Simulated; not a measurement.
## Structures of CoRe: which is lowest?

Plane-wave DFT with scalar-relativistic PAW potentials, cutoff 420 eV, Γ-centred meshes chosen by cell and gap, Gaussian smearing with energies taken to zero width. Every cell was relaxed (cell and atoms) in a run of its own, within the symmetry of its start. Functional: PBE.

Relaxed structures (starts from databases or built by putting these elements on another compound's sites):
A. P6_3/mmc, 4 atoms in the computed cell, a = 4.098 Å, c = 4.602 Å; sites (symmetry × multiplicity) Co -6m2 × 2, Re -6m2 × 2; start: built
B. P6_3/mmc, 4 atoms in the computed cell, a = 3.717 Å, c = 4.680 Å; sites (symmetry × multiplicity) Co -3m. × 2, Re -6m2 × 2; start: built

Task: Rank them by energy. Could pressure change the order?

Result:
| structure | group | E − E(lowest) (meV/atom) | V (Å³/atom) | gap on mesh (eV) |
| --- | --- | --- | --- | --- |
| B | P6_3/mmc | 0.0 | 14.00 | 0.00 |
| A | P6_3/mmc | 443 | 16.74 | 0.00 |

B is lowest, 443 meV/atom under A. The lowest is also the densest of these, so pressure wouldn't bring one of the others in at first order. Other structures may lie lower than all of these, and vibrations aren't counted.

Spin-orbit coupling is left out, which matters for the bands of heavy elements. Spin polarisation was left out, and a magnetic state may lie lower.

Run times: of two timed runs behind this (PBE cell relaxation; inputs of 4 atoms), the shorter took 41 s of wall time and the longer 83 s, on one thread of Arm Neoverse V2. Launch command: `dft run input.yaml --threads 1 --pin off --max-ram 2560MiB --backend cpu --events-out ev --progress --plain --runs-dir out`. The hosts were shared with other jobs. The program was a development build.
